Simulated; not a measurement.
This input for CrN in the zincblende structure was spoiled on purpose:

```yaml
crystal:
  lattice:
    - [0.0, 2.1673007514, 2.1673007514]
    - [2.1673007514, 0.0, 2.1673007514]
    - [2.1673007514, 2.1673007514, 0.0]
  atoms:
    - { symbol: Cr, position: [0.0, 0.0, 0.0], spin: 3.0 }
    - { symbol: "N", position: [0.25, 0.25, 0.25] }
basis:
  ecutwfc: 420
  ecutrho_ratio: 4
kpoints:
  mp_grid: { grid: [12, 12, 12] }
hamiltonian:
  xc: pbesol
scf:
  occupations: { method: gaussian, width: 0.05 }
  max_iter: 75
output:
  forces: true
  stress: true
magnetization:
  spin_polarized: [1, 2]
```

Launched as:
```sh
dft run input.yaml --threads 4 --pin off --max-ram 4096MiB --backend cpu --events-out ev --progress --plain --runs-dir out
```

Problem. What is wrong with it?

Solution. A value of the wrong type. Against the sound input: magnetization.spin_polarized: true → [1, 2] (the cap on iterations is only a precaution).

What the program printed:

```
Error: YAML parse error: error: line 23 column 19: expected string scalar
  --> <input>:23:19
   |
```

The input was refused before any iteration. It took about 0.02 core-seconds on a shared host. The run before the change (PBEsol, 420 eV, 12×12×12 mesh) gave:

```tsv
run	P (GPa)	gap on the mesh (eV)	cell moment (μB)	largest force component (eV/Å)
sound	0.0	metal	1.79	0.000
```

This is a trial structure; measured cells of the compound in the Crystallography Open Database are in space group Fm-3m (rock salt).

Of that run: The run wasn't fully tested for a lower electronic state. No antiparallel order was tried.
